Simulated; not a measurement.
The calculation used DFT PBE, scalar-relativistic, plane waves, PAW. Settings: cutoff 420 eV, Γ-centred meshes spaced at most about 0.3 Å⁻¹, and about 0.25 Å⁻¹ or finer for metals (2π included), Gaussian smearing. Collinear spin in cells that started with moments and kept them past the coarse steps, no spin elsewhere.

Temperature and zero-point effects are left out. All come from trial cells, and lower structures may exist.

Problem. Order these relaxed structures of Sc2TaF3 by energy, lowest first, with the energy over the lowest of them.
1.

Space group Cmmm (No. 65). a = 4.092 Å, b = 15.243 Å, c = 2.983 Å, α = 90.00°, β = 90.00°, γ = 90.00°
```json
{"atom": "Sc", "site": "4j", "symmetry": "m2m", "x": "0.0000", "y": "0.3494", "z": "0.5000"}
{"atom": "Ta", "site": "2a", "symmetry": "mmm", "x": "0.0000", "y": "0.0000", "z": "0.0000"}
{"atom": "F", "site": "4j", "symmetry": "m2m", "x": "0.5000", "y": "0.2896", "z": "0.5000"}
{"atom": "F", "site": "2b", "symmetry": "mmm", "x": "0.5000", "y": "0.0000", "z": "0.0000"}
```

2.

Space group P-3m1 (No. 164). a = 5.089 Å, b = 5.089 Å, c = 5.453 Å, α = 90.00°, β = 90.00°, γ = 120.00°
| atom | site | symmetry | x | y | z |
| --- | --- | --- | --- | --- | --- |
| Sc | 2d | 3m. | 0.6667 | 0.3333 | 0.2482 |
| Ta | 1b | -3m. | 0.0000 | 0.0000 | 0.5000 |
| F | 3e | .2/m. | 0.5000 | 0.0000 | 0.0000 |

3.

Space group P4/mmm (No. 123). a = 4.411 Å, b = 4.411 Å, c = 5.209 Å, α = 90.00°, β = 90.00°, γ = 90.00°
```tsv
atom	site	symmetry	x	y	z
Sc	1c	4/mmm	0.5000	0.5000	0.0000
Sc	1b	4/mmm	0.0000	0.0000	0.5000
Ta	1d	4/mmm	0.5000	0.5000	0.5000
F	2f	mmm.	0.5000	0.0000	0.0000
F	1a	4/mmm	0.0000	0.0000	0.0000
```

4.

Space group R-3m:H (No. 166). a = 5.128 Å, b = 5.128 Å, c = 13.668 Å, α = 90.00°, β = 90.00°, γ = 120.00°
| atom | site | symmetry | x | y | z |
| --- | --- | --- | --- | --- | --- |
| Sc | 6c | 3m | 0.0000 | 0.0000 | 0.7241 |
| Ta | 3a | -3m | 0.0000 | 0.0000 | 0.0000 |
| F | 9d | .2/m | 0.1667 | 0.8333 | 0.8333 |

Solution. 1 (0 meV/atom), 4 (180 meV/atom), 2 (225 meV/atom), 3 (792 meV/atom). Forms: 1 Cmmm, no spin; 4 R-3m, no spin; 2 P-3m1, moments up to 2.0 μB; 3 P4/mmm, moments up to 1.2 μB. Counting F atoms around Sc and Ta (those within 1.25 times the shortest such distance or 1.15 times the sum of covalent radii; a plus sign parts nearer from farther groups; the shortest distance is added where it is long for a bond; a slash parts the counts of unlike sites): cell 1 has Sc 3, Ta 2; cell 4 has Sc 3, Ta 6 from 2.7 Å; cell 2 has Sc 3, Ta 12 from 3.7 Å; cell 3 has Sc 2/4, Ta 8+8 from 3.4 Å.

Spin–orbit coupling, which can matter for Ta, is left out. A magnetic state wasn't ruled out in cells without spin, among them R-3m. The magnetic state reached may not be the lowest. Cells relaxed within their symmetry can be saddle points. Some candidate types were left out of the draw beforehand, so a known form may be missing.

Run times: 4 of the runs behind this (PBE cell relaxation; inputs of 6 atoms) needed 6.1 to 7.3 min of wall time each, on one thread of Intel Xeon at 2.7 GHz. Launch command: `dft run input.yaml --threads 1 --pin off --max-ram 2560MiB --backend cpu --events-out ev --progress --plain --runs-dir out`. The hosts were shared, so the times are rough. The program was a development build.
